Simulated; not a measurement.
Level of theory: DFT PBE, scalar-relativistic, plane waves, PAW. Settings: cutoff 420 eV, Γ-centred meshes spaced at most about 0.3 Å⁻¹, and about 0.25 Å⁻¹ or finer for metals (2π included), Gaussian smearing. No spin polarisation.

Each guess is relaxed in cell and atoms at zero pressure, on a coarse mesh first where it starts far from rest and then on a converged one. The steps can't lower the symmetry of the start, but it can rise. Energies are static (0 K, no zero-point motion).

Two unrelaxed guesses for GaCu3W:

A.

```
Ga Cu W
1.0
     3.98978    0.00000    0.00000
     0.00000    3.98978    0.00000
     0.00000    0.00000    3.98746
Ga Cu W
1 3 1
Direct
  0.00000 0.00000 0.99597
  0.50000 0.00000 0.49768
  0.00000 0.50000 0.49768
  0.50000 0.50000 0.99841
  0.50000 0.50000 0.49873
```

B.

```
Ga Cu W
1.0
     3.96672    0.00000    0.00000
     0.00000    3.96672    0.00000
     0.00000    0.00000    3.96672
Ga Cu W
1 3 1
Direct
  0.00000 0.00000 0.00000
  0.50000 0.00000 0.00000
  0.00000 0.50000 0.00000
  0.00000 0.00000 0.50000
  0.50000 0.50000 0.50000
```

Task: Do they relax into the same structure? If not, which is lower?

Result: No. A ends lower, by 0.72 eV/atom. A: P4mm at 12.7 Å³/atom → P4mm at 14.4 Å³/atom; B: Pm-3m at 12.5 Å³/atom → Pm-3m (antiperovskite type) at 15.8 Å³/atom. Counting all near atoms (those within 1.25 times the shortest distance at each site; a plus sign parts nearer from farther groups; a slash parts the counts of unlike sites), the end of A has Ga 8+4, Cu 4+4/9, W 9+4 and the end of B has Ga 6, Cu 2, W 12+8. End of A. Conventional cell: a = 3.262 Å, c = 6.772 Å. Around Ga lie 4 Cu at 2.61 Å and 4 W at 2.75 Å; Cu on a site of symmetry 2mm has 4 Cu at 2.31 Å, 2 Cu at 2.55 Å and 2 W at 2.65 Å; W is surrounded by 5 Cu at 2.65–2.72 Å, 4 Ga at 2.75 Å and 4 W at 3.26 Å; 1 more site not described. End of B. Conventional cell: a = 4.288 Å. Ga is surrounded by 6 Cu at 2.14 Å; around Cu lie 2 Ga at 2.14 Å, 4 W at 3.03 Å and 8 Cu at 3.03 Å; W is surrounded by 12 Cu at 3.03 Å.

Shaken at random and relaxed again, the end of A falls into a cell with space group I4mm (No. 107), 0.39 eV/atom lower and the lowest form computed, so it is a saddle point or a shallow minimum. Shaken at random and relaxed again, the end of B falls into a cell with space group Amm2 (No. 38), 0.85 eV/atom lower, so it is a saddle point or a shallow minimum. Even the lowest of the cells shown lies +0.51 eV/atom against the elements. Spin–orbit coupling, which can matter for W, is left out. Some structure types and database cells were kept out of the candidates from the start, so a known form may be missing.
